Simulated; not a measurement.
A plane-wave DFT run (scalar-relativistic PAW potentials unless the input names others): input and command.

```yaml
crystal:
  lattice:
    - [4.0922949075, 0.0, 0.0]
    - [0.0, 4.0922949075, 0.0]
    - [0.0, 0.0, 4.0922949075]
  atoms:
    - { symbol: Xx, position: [0.5, 0.0, 0.0] }
    - { symbol: Mo, position: [0.0, 0.5, 0.0] }
    - { symbol: Mo, position: [0.0, 0.0, 0.5] }
    - { symbol: C, position: [0.0, 0.0, 0.0] }
basis:
  ecutwfc: 420
kpoints:
  mp_grid: { grid: [12, 12, 12] }
hamiltonian:
  xc: pbe
scf:
  occupations: { method: gaussian, width: 0.1 }
  max_iter: 80
output:
  forces: true
  eigenvalues: true
  stress: true
```

```bash
dft run input.yaml --threads 1 --pin off --max-ram 2560MiB --backend cpu --events-out ev --progress --plain --runs-dir out
```

Problem. What is wrong with this input?

Solution. The program refuses it, because of an unknown element (crystal.atoms[0].symbol: "Mo" → "Xx"). With the sound run's settings it is accepted.

Abridged log:
```
Error: YAML parse error: error: line 7 column 17: `Xx` is not an element symbol (H … Og, case-exact)
 --> <input>:7:17
  |
5 |     - [0.0, 0.0, 4.0922949075]
6 |   atoms:
7 |     - { symbol: Xx, position: [0.5, 0.0, 0.0] }
  |                 ^ `Xx` is not an element symbol (H … Og, case-exact)
8 |     - { symbol: Mo, position: [0.0, 0.5, 0.0] }
9 |     - { symbol: Mo, position: [0.0, 0.0, 0.5] }
  |
```